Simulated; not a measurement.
All numbers below come from an electronic-structure code, DFT PBE, scalar-relativistic, plane waves, PAW. All cells share a 420 eV cutoff and Γ-centred k meshes spaced at most about 0.3 Å⁻¹ (2π included). No spin polarisation.

Temperature and zero-point effects are left out.

Problem. Order these relaxed structures of Ba₃Bi₂ by energy, lowest first, with the energy over the lowest of them.
A. Space group R32 (No. 155), trigonal, a = 8.701 Å, c = 12.771 Å. Ba has 4 Bi at 3.54–3.60 Å and 4 Ba at 4.31–4.36 Å; around Bi lie 6 Ba at 3.54–3.60 Å.
B. Space group P-3m1 (No. 164), trigonal, a = 6.016 Å, c = 7.559 Å. Ba on a site of symmetry 3m has 4 Bi at 3.55–3.65 Å, 1 Bi at 3.91 Å, 3 Ba at 4.17 Å and 3 Ba at 4.54 Å; Ba on a site of symmetry -3m is surrounded by 6 Bi at 3.82 Å and 6 Ba at 4.17 Å; around Bi lie 8 Ba at 3.55–3.91 Å.

Solution. B (0 meV/atom), A (143 meV/atom). Counting all near atoms (those within 1.25 times the shortest distance at each site; a plus sign parts nearer from farther groups; a slash parts the counts of unlike sites): B has Ba 8/12, Bi 8; A has Ba 4+4, Bi 6. Both come from invented guesses.

Spin–orbit coupling, which can matter for Bi, is left out. Cells relaxed within their symmetry can be saddle points. Some types were kept out of the candidates beforehand, so the set may lack a known form.
